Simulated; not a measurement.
This log comes from an electronic-structure code, run on BeZnSe₂ as one 4-atom ordering (R3m) on the zincblende lattice. The cell was relaxed with r2SCAN and then strained (isotropic +4.94 % on every length), with the atoms relaxed again with r2SCAN; k points keep the names of the unstrained zone.

Structure:
```xyz
4
Lattice="2.0097 1.1603 6.5919 -2.0097 1.1603 6.5919 0.0000 -2.3206 6.5919" Properties=species:S:1:pos:R:3 pbc="T T T"
Be    2.0097    1.1603    6.5641
Zn    0.0000    0.0000    9.8877
Se    0.0000    0.0000    7.3191
Se    0.0000    0.0000   17.4284
```

The log, with set-up remarks and timings taken out:
```
scf.n_extra_bands = 5 over 23 filled bands (N_el = 46.0): the run solves 28 bands
Pseudopotential: Be, paw, valence charge 2, recommended cutoff 500 eV (meta_gga)
Pseudopotential: Zn, paw, valence charge 12, recommended cutoff 500 eV (meta_gga)
Pseudopotential: Se, paw, valence charge 16, recommended cutoff 500 eV (meta_gga)
Functional definition: r2SCAN
Crystal: 4 atoms, lattice volume = 92.230 Å³
Basis set: ecut = 500 eV, 2383 PW (Γ), FFT grids on a1−a3, a2−a3, a3
Bands: 28, of which v1, the nominal top of the filled ones, is band 23 counted from 1 (22 counted from 0)
Symmetry: 6 space group operations
Space group: R3m (ITA 160)
k-points: 65 of 512 (time reversal used)
preconditioner: auto → Resta (q_TF=auto, 2.430 Å⁻¹)  ε∞=4.2  [insulator: Δε(μ)=2.190 eV  ℏωp=19.7 eV]
SCF 1 converged in 8 iterations: F = -14378.337273 eV  dr2 = 5.29e-8
SCF converged after 8 iterations
Free energy (F): -14378.337273 eV
Fermi energy:    4.889406 eV
--- Forces (eV/Å), atoms counted from 1 ---
  atom   1  Be      0.00000      0.00000    -0.00017
  atom   2  Zn      0.00000      0.00000      0.00209
  atom   3  Se      0.00000      0.00000    -0.00148
  atom   4  Se      0.00000      0.00000    -0.00042
--- Stress (GPa, compression-positive) ---
       -7.441443       0.000000       0.000000
        0.000000      -7.441443       0.000000
        0.000000       0.000000      -8.028876
  P = ⅓ Tr σ = -7.6373 GPa (-76.373 kbar)
--- Band table (eV; the first three rows and the last of 65) ---
  k-point 0: bands = […, 0.0350, 3.8962, 3.8962, 4.6730, 4.8894, 4.8894, 7.1025, 8.3738, 10.4054, 10.4054, …]
  k-point 1: bands = […, 0.1714, 3.2294, 3.7532, 3.9228, 4.5481, 4.6686, 7.9405, 8.9736, 10.3513, 10.8023, …]
  k-point 2: bands = […, 0.5145, 2.1556, 2.5153, 3.4546, 4.0561, 4.1990, 8.9456, 9.3087, 10.2369, 11.6032, …]
  k-point 64: bands = […, 1.6041, 2.2025, 4.0642, 4.0642, 4.6363, 4.6363, 8.4096, 8.5658, 10.7298, 10.7298, …]
```

Levels at the listed points, from bands.tsv (eV from the Fermi energy, bands near the gap, counted from 0):
```tsv
# k_distance	band_18	band_19	band_20	band_21	band_22	band_23	band_24	band_25	band_26
# fermi_ev = 4.889406
# [0, 0, 0] at k_distance = 0.000000
# [-0.5, -0.5, -0.5] at k_distance = 0.476584
# [-0.5, -0.1873223663, -0.8126776337] at k_distance = 1.454137
# [-0.1873223663, 0.1873223663, -0.5] at k_distance = 1.790973
# [0, 0, -0.5] at k_distance = 2.376617
# [0, 0.3436611831, -0.3436611831] at k_distance = 2.937521
# [-0.3436611831, 0, -0.6563388169] at k_distance = 3.260128
# [-0.5, 0, -0.5] at k_distance = 3.748904
# levels_relative_to = fermi_ev
0.000	-0.993	-0.993	-0.216	0.000	0.000	2.213	3.484	5.516	5.516
0.477	-2.687	-0.825	-0.825	-0.253	-0.253	3.520	3.676	5.840	5.840
1.454	-4.052	-2.906	-2.687	-1.823	-1.424	4.108	4.713	6.458	6.988
1.791	-4.052	-2.906	-2.687	-1.823	-1.424	4.108	4.713	6.458	6.988
2.377	-4.060	-2.529	-2.297	-1.767	-1.270	4.120	4.465	5.742	6.688
2.938	-4.001	-3.082	-2.591	-1.880	-1.436	4.071	5.276	5.834	7.057
3.260	-4.001	-3.082	-2.591	-1.880	-1.436	4.071	5.276	5.834	7.057
3.749	-4.347	-2.140	-2.113	-0.918	-0.786	3.008	3.462	4.250	6.439
```
In order the rows are Γ, T, H₂, H₀, L, S₀, S₂, F.

Problem. What input produced it? Give the YAML.

Solution.
```yaml
crystal:
  # lattice and atoms as above
kpoints:
  mp_grid: { grid: [8, 8, 8] }
  band_path:
    path:
      - [0.0, 0.0, 0.0]
      - [-0.5, -0.5, -0.5]
      - [-0.5, -0.1873223663, -0.8126776337]
      - [-0.1873223663, 0.1873223663, -0.5]
      - [0.0, 0.0, -0.5]
      - [0.0, 0.3436611831, -0.3436611831]
      - [-0.3436611831, 0.0, -0.6563388169]
      - [-0.5, 0.0, -0.5]
    npoints: 1
hamiltonian:
  xc: r2scan
scf:
  occupations: { method: fixed }
  n_extra_bands: 5
output:
  forces: true
  stress: true
  eigenvalues: true
```
A single point prints forces and stress when the output block asks for them. Not every key shows in the log; this is the file that was used.

The calculation is spin-unpolarised, and the structure need not be a phase that has been made.

Spin-orbit coupling is left out.

Time and hardware: the r2SCAN single point behind this (4 atoms in its input) took 14 s on 4 threads (processor not recorded). The program was a development build.
